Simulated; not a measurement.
Method: DFT PBE, scalar-relativistic, plane waves, PAW. Several structures of SnPdS4 were relaxed, and the powder pattern of one of them was computed from 10° to 70° in 2θ (λ = 1.5406 Å; lines under 1 % are left out).

Cu Kα1 powder pattern (kinematic, no thermal factors).
| 2θ (°) | relative intensity |
| --- | --- |
| 21.67 | 45 |
| 25.70 | 5 |
| 30.84 | 39 |
| 33.86 | 100 |
| 37.01 | 15 |
| 40.56 | 36 |
| 44.17 | 14 |
| 49.71 | 32 |
| 51.80 | 17 |
| 52.82 | 10 |
| 53.08 | 5 |
| 56.79 | 14 |
| 57.75 | 7 |
| 58.94 | 3 |
| 62.42 | 10 |
| 68.66 | 2 |

Task: Which structure gives it?
A.

Space group F-43m (No. 216). a = 7.654 Å, b = 7.654 Å, c = 7.654 Å, α = 90.00°, β = 90.00°, γ = 90.00°
| atom | site | symmetry | x | y | z |
| --- | --- | --- | --- | --- | --- |
| Sn | 4c | -43m | 0.2500 | 0.2500 | 0.2500 |
| Pd | 4a | -43m | 0.0000 | 0.0000 | 0.0000 |
| S | 16e | .3m | 0.1260 | 0.3740 | 0.8740 |

B.

Space group I422 (No. 97). a = 5.795 Å, b = 5.795 Å, c = 6.927 Å, α = 90.00°, β = 90.00°, γ = 90.00°
| atom | site | symmetry | x | y | z |
| --- | --- | --- | --- | --- | --- |
| Sn | 2b | 422 | 0.0000 | 0.0000 | 0.5000 |
| Pd | 2a | 422 | 0.0000 | 0.0000 | 0.0000 |
| S | 8j | ..2 | 0.1252 | 0.6252 | 0.2500 |

C.

Space group P6/mmm (No. 191). a = 4.358 Å, b = 4.358 Å, c = 6.814 Å, α = 90.00°, β = 90.00°, γ = 120.00°
```
atom  site  symmetry       x       y       z
  Sn    1a     6/mmm  0.0000  0.0000  0.0000
  Pd    1b     6/mmm  0.0000  0.0000  0.5000
   S    4h       3m. 0.3333  0.6667  0.7239
```

Result: B. Its strongest line, at 2θ = 33.86°, has d = λ/(2 sin θ) = 2.645 Å and is the (1 1 2) reflection of the conventional I422 cell with a = 5.795 Å, c = 6.927 Å. The others have their strongest lines at 39.0° (A); 35.5° (C).

The cells needn't be stable.
